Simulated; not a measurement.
# Is this Mg3ZnS4 structure a true minimum?

The cell was found from a structure generator's guess, not taken from experiment.

All numbers below come from an electronic-structure code, DFT PBE, scalar-relativistic, plane waves, PAW. Plane waves to 420 eV, a k mesh through Γ of 6×6×2 on the computed 8-atom cell and Gaussian smearing (0.02 eV); no spin polarisation.

The cell below (8 atoms, space group P-4m2 (No. 115)) is relaxed within its symmetry.

```
Mg Zn S
1.0
     3.98096    0.00000    0.00000
     0.00000    3.98096    0.00000
     0.00000    0.00000   11.28988
Mg Zn S
3 1 4
Direct
  0.00000 0.00000 0.00000
  0.50000 0.50000 0.25625
  0.50000 0.50000 0.74375
  0.00000 0.00000 0.50000
  0.50000 0.00000 0.61614
  0.00000 0.50000 0.87183
  0.50000 0.00000 0.12817
  0.00000 0.50000 0.38386
```

For the test it was strained at random (σ = 1.5 % a component), the atoms were moved at random (σ = 0.15 Å), and all was relaxed again on a coarse 4×4×2 mesh (in the run’s order of axes) with 0.10 eV smearing, with no symmetry imposed.

Question: What happens?

Answer: It returns, within 1 meV/atom of the unmoved cell on that mesh and with the same symmetry when read at 0.1 Å. No instability shows in this cell; modes of other wave vectors, which need another repeat, aren't tested.

Wall time of the runs with 8 atoms in the input, where recorded: PBE single point, 13 s; PBE cell relaxation (2 runs), 71 s to 2.7 min each. They ran on one thread of Intel Xeon at 2.5 GHz (Skylake/Cascade Lake). This isn't a like-for-like benchmark. The hosts were shared, so the times are rough. The program was a development build.
